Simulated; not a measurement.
Theory: DFT PBE, scalar-relativistic, plane waves, PAW. All cells share a 420 eV cutoff and Γ-centred k meshes spaced about 0.3 Å⁻¹ or finer (0.25 for metals, 2π included). No spin polarisation.

Temperature and zero-point effects are left out.

Compare these two cells of TaGe₃W₄, each relaxed at this level.

A. Space group I4/mcm (No. 140), tetragonal, a = 6.682 Å, c = 11.358 Å. Around Ta lie 4 Ge at 2.57 Å, 2 Ge at 2.84 Å and 8 W at 3.09 Å; Ge on a site of symmetry m2m is surrounded by 2 Ta at 2.57 Å, 6 W at 2.62–2.63 Å and 1 Ge at 2.70 Å; Ge on a site of symmetry 422 has 8 W at 2.77 Å and 2 Ta at 2.84 Å; W has 5 Ge at 2.62–2.77 Å, 4 W at 2.82–2.96 Å and 2 Ta at 3.09 Å.

B. Space group P4/mmm (No. 123), tetragonal, a = 3.293 Å, c = 11.792 Å. Around Ta lie 8 Ge at 2.79 Å, 2 W at 3.00 Å and 4 Ta at 3.29 Å; Ge on a site of symmetry 4mm is surrounded by 5 W at 2.75–2.87 Å, 4 Ta at 2.79 Å, 1 Ge at 3.06 Å and 4 Ge at 3.29 Å; Ge on a site of symmetry 4/mmm has 10 W at 2.77–2.89 Å and 4 Ge at 3.29 Å; around W on its first site lie 4 W at 2.71 Å, 5 Ge at 2.75–2.89 Å, 1 Ta at 3.00 Å and 4 W at 3.29 Å; around W on its second site lie 4 W at 2.71 Å, 5 Ge at 2.77–2.87 Å, 1 W at 3.00 Å and 4 W at 3.29 Å.

Question: Which would you expect to be lower, and how large is the difference?

Answer: B is lower, by 14 meV/atom. A has space group I4/mcm (No. 140), 15.8 Å³/atom and no gap on its mesh; B has space group P4/mmm (No. 123), 16.0 Å³/atom and no gap. Counting Ge atoms around Ta and W (those within 1.25 times the shortest such distance or 1.15 times the sum of covalent radii, 1.27 where that leaves under three; a plus sign parts nearer from farther groups), A has Ta 4+2, W 5 and B has Ta 8, W 5. Even the lower one lies +0.23 eV/atom against the reference forms of the elements (uncorrected), so neither is stable at this level. Both come from trial cells of a structure search, whose lowest cell (I4/mcm, 15.7 Å³/atom) lies 120 meV/atom below the lower of the two.

The k mesh leaves some 4 meV/atom of noise in the energy of each metallic cell. Spin–orbit coupling, which can matter for Ta and W, is left out. Cells relaxed within their symmetry can be saddle points. Some types were kept out of the candidates beforehand, so the set may lack a known form.

Run times: 3 of the runs behind this (PBE cell relaxation; inputs of 8 to 16 atoms) needed 3.3 to 15 min of wall time each, on one thread of Arm Neoverse V2. Launch command: `dft run input.yaml --threads 1 --pin off --max-ram 2560MiB --backend cpu --events-out ev --progress --plain --runs-dir out`. The hosts were shared, so the times are rough. The program was a development build.
